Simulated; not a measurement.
Input

```yaml
crystal:
  lattice:
    - [4.7366819425, 0.0, 0.0]
    - [0.0, 4.7366819425, 0.0]
    - [0.0, 0.0, 4.7366819425]
  atoms:
    - { symbol: Cs, position: [0.0, 0.0, 0.0] }
hamiltonian:
  xc: lda
  pseudopotentials:
    kind: paw_fr
    paw:
      Cs: "pseudopotentials/Cs.paw"
basis:
  ecutwfc: 420
  fft_grid_basis: typed
kpoints:
  mp_grid: { grid: [7, 7, 7], shift: [0, 0, 0] }
magnetization:
  noncollinear: true
  spin_orbit: true
scf:
  occupations: { method: fermi_dirac, width: 0.1 }
output:
  write_density: true
  write_potential: true
  elf: true
  volumetric_format: npy
```

and its output:

```
Warning: the record states the generating functional pbe (its physics header spells it `PBE`), which answers neither for hamiltonian.xc's functional nor for the lda family's — results may be inconsistent (PPs are generated against a specific XC)
Engine: dft, aarch64-unknown-linux-gnu
Pseudopotentials: kind: paw_fr
Pseudopotential: Cs, paw_fr, valence charge 9, recommended cutoff 420 eV (normal) 
Functional definition: SPW92
  exchange = slater_x
  correlation = pw_c
non-collinear run that drives no moment, with spin-orbit: no starting moment large enough to seed its density (crystal.atoms[].spin), no starting occupations that ask for one, no magnetisation constraint and no magnetic field, so the semilocal B_xc is pinned to zero
Crystal: 1 atoms, lattice volume = 106.273 Å³
Basis set: ecut = 420 eV, 2103 PW (Γ)
Bands: 18, of which v1, the nominal top of the filled ones, is band 9 counted from 1 (8 counted from 0)
Symmetry: 48 space group operations + 48 with time reversal
Magnetic group: BNS 221.93 (UNI 1595), of the structure as read, at distance tolerance 4.7e-5 Å
k-points: 20 of 343
Projection manifold: j_resolved (fully-relativistic pseudo-atomic orbitals)
Non-local potential: Cs, projectors of the file, l = 0: 3, l = 1: 4, l = 2: 4, l = 3: 4
PAW form: soft (Blöchl's): semilocal exchange-correlation on the pseudo side does not see the compensation charge
PAW frozen core: Cs, regenerated for the run's functional, and the local potential with it (the file was generated under x = pbe(κ = 0.804, μ = 0.2195149727645171), c = pbe(β = 0.06672455060314922))
PAW one-centre angular grid: Cs, 194 points (default); XC on 64 Gauss nodes
Initial density: superposition of atomic densities (chi_scale 0.1, normalization cell)
Initial wavefunctions: pseudopotential atomic-orbital guess
Functional: x = slater, c = lda
SCF iter   1: F=—  HF=-5508.894721 eV  |F-HF|=—  |Δ(HF+E_count)|=         —  Δρ=2.77e-3  dr2=2.40e-2  dr2_m=0.00e0 (ungated)  ethr=3.10e-3  |M|=0.00e0 ∫|m|=0.00e0 μB  |m|>n=0.0e0 m-floor=0.0e0 τ_xc=0.0e0  β_m=0.30  ⟨swp⟩=7.3  Hψ=1139  notcnv=0
SCF iter   2: F=—  HF=-5508.891704 eV  |F-HF|=—  |Δ(HF+E_count)|=   3.02e-3  Δρ=2.22e-3  dr2=1.64e-2  dr2_m=0.00e0 (ungated)  ethr=2.67e-4  |M|=0.00e0 ∫|m|=0.00e0 μB  |m|>n=0.0e0 m-floor=0.0e0 τ_xc=0.0e0  β_m=0.47  ⟨swp⟩=1.1  Hψ=263  notcnv=0
SCF iter   3: F=—  HF=-5508.885076 eV  |F-HF|=—  |Δ(HF+E_count)|=   6.63e-3  Δρ=6.48e-4  dr2=1.99e-3  dr2_m=0.00e0 (ungated)  ethr=1.83e-4  |M|=0.00e0 ∫|m|=0.00e0 μB  |m|>n=0.0e0 m-floor=0.0e0 τ_xc=0.0e0  β_m=0.82  ⟨swp⟩=1.9  Hψ=248  notcnv=0
SCF iter   4: F=—  HF=-5508.884444 eV  |F-HF|=—  |Δ(HF+E_count)|=   6.32e-4  Δρ=1.10e-4  dr2=6.90e-6  dr2_m=0.00e0 (ungated)  ethr=2.21e-5  |M|=0.00e0 ∫|m|=0.00e0 μB  |m|>n=0.0e0 m-floor=0.0e0 τ_xc=0.0e0  β_m=0.77  ⟨swp⟩=2.2  Hψ=266  notcnv=0
SCF iter   5: F=—  HF=-5508.884467 eV  |F-HF|=—  |Δ(HF+E_count)|=   2.25e-5  Δρ=2.35e-5  dr2=1.44e-7  dr2_m=0.00e0 (ungated)  ethr=7.66e-8  |M|=0.00e0 ∫|m|=0.00e0 μB  |m|>n=0.0e0 m-floor=0.0e0 τ_xc=0.0e0  β_m=0.89  ⟨swp⟩=2.5  Hψ=282  notcnv=0
SCF iter   6: F=-5508.884467 eV  HF=-5508.884467 eV  |F-HF|=6.59e-10  |Δ(HF+E_count)|=   8.16e-8  Δρ=1.21e-6  dr2=1.38e-9  dr2_m=0.00e0 (ungated)  ethr=1.11e-9  |M|=0.00e0 ∫|m|=0.00e0 μB  |m|>n=0.0e0 m-floor=0.0e0 τ_xc=0.0e0  ⟨swp⟩=6.2  Hψ=840  notcnv=0
SCF 1 converged in 6 iterations: F = -5508.884467 eV  dr2 = 1.38e-9
SCF converged after 6 iterations
Magnetization: |M| = 0.0000 μB,  M = (+0.0000, +0.0000, +0.0000) μB
Absolute magnetization: 0.0000 μB (∫|m|)
  site 0: m = (+0.0000, +0.0000, +0.0000) μB, |m| = 0.0000 μB  (R = 1.95 Å)
Free energy (F): -5508.884467 eV
Harris-Foulkes:  -5508.884467 eV  (|F-HF|=6.59e-10)
Internal energy: -5508.844863 eV  (E = F + TS)
E sigma→0 (E₀):  -5508.864665 eV
Entropy (-TS):   -0.039604 eV (-39.604 meV/atom)
Fermi energy:    2.376070 eV
--- Per-component energies (eV) ---
  E_band       = -91.870269
  E_kinetic    = 141.316649
  E_local      = -393.333004  (includes V_loc(G=0)·N_el)
  E_nonlocal   = 32.675629
  E_hartree    = 137.835236
  E_xc         = -171.267978
  E_vxc        = -124.594414  (∫ρ·V_xc dr)
  E_paw        = -4907.011723  (= ΣΔE_a)
  E_vpaw       = -23.606162  (= ΣTr[D̂ρ^β])
  E_aug_tail   = -0.000001  (compensation charges beyond the density's cutoff)
  E_ewald      = -349.331277
  E_core_change = 0.271606  (= ΣΔE_core)
  E_smearing   = -0.039604  (= −TS)
  E_closure    = 0.000000  (closes the sum)
  Σ components = -5508.884467   (vs F -5508.884467, Δ=0.00e0)
--- Band table (eV; the first three rows and the last of 20) ---
  k-point 0: bands = ["-21.6146", "-21.6146", "-9.4313", "-9.4313", "-7.7349", "-7.7349", "-7.7349", "-7.7349", "0.6010", "0.6010", "3.5991", "3.5991", "3.5991", "3.5991", "6.9878", "6.9878", "6.9878", "6.9878"]
  k-point 1: bands = ["-21.6120", "-21.6120", "-9.4434", "-9.4434", "-7.7748", "-7.7748", "-7.7295", "-7.7295", "0.7935", "0.7935", "3.6711", "3.6711", "3.6905", "3.6905", "6.3780", "6.3780", "6.4405", "6.4405"]
  k-point 2: bands = ["-21.6061", "-21.6061", "-9.4726", "-9.4726", "-7.8577", "-7.8577", "-7.7174", "-7.7174", "1.3023", "1.3023", "3.6454", "3.6454", "3.8534", "3.8534", "5.7311", "5.7311", "5.7780", "5.7780"]
  k-point 19: bands = ["-21.5759", "-21.5759", "-9.5872", "-9.5872", "-7.9572", "-7.9572", "-7.9555", "-7.9555", "3.2320", "3.2320", "3.4525", "3.4525", "3.4689", "3.4689", "5.8843", "5.8843", "6.0319", "6.0319"]
```

The run behind this took 4.2 s of wall time on 2 threads of Arm Neoverse V1. The host was shared, so the time is rough. The program was a development build.
